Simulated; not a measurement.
# Cu₂Si: rattling a relaxed structure

The cell was found from a structure generator's guess, not taken from experiment.

Computed with DFT PBE, scalar-relativistic, plane waves, PAW. Plane waves to 420 eV, a k mesh through Γ of 10×10×8 on the computed 6-atom cell and Gaussian smearing (0.10 eV); no spin polarisation.

The cell below (6 atoms, space group C2/c (No. 15)) is relaxed within its symmetry.

```yaml
crystal:
  lattice:
    - [3.82971, -2.18752, 0.00000]
    - [3.82971, 2.18752, 0.00000]
    - [-2.73816, 0.00000, 4.43308]
  atoms:
    - { symbol: Si, position: [0.91080, 0.08920, 0.75000] }
    - { symbol: Si, position: [0.08920, 0.91080, 0.25000] }
    - { symbol: Cu, position: [0.42456, 0.24208, 0.24956] }
    - { symbol: Cu, position: [0.24208, 0.42456, 0.74956] }
    - { symbol: Cu, position: [0.75792, 0.57544, 0.25044] }
    - { symbol: Cu, position: [0.57544, 0.75792, 0.75044] }
```

For the test a repeat of it with 12 atoms (edges 4.41, 5.06, 7.60 Å) was strained at random (σ = 1.5 % a component), the atoms were moved at random (σ = 0.10 Å), and all was relaxed again on a coarse 6×6×4 mesh (in the run’s order of axes) with 0.20 eV smearing, with no symmetry imposed.

Question: What happens?

Answer: It returns, within 1 meV/atom of the unmoved cell on that mesh and with the same symmetry when read at 0.1 Å (P-1 at 0.01 Å, so small strains and shifts remain). No instability shows in this cell; modes of other wave vectors, which need another repeat, aren't tested.

Wall times, where recorded: PBE single point (12 atoms), 16 s; PBE cell relaxation (2 runs, 6 to 12 atoms), 22 s to 5.7 min each. They ran on 4 threads of Arm Neoverse V2. Launch command: `dft run input.yaml --threads 4 --pin off --max-ram 8192MiB --backend cpu --events-out ev --progress --plain --runs-dir out`. Each time covers all that its run computed. The hosts were shared, so the times are rough. The program was a development build.
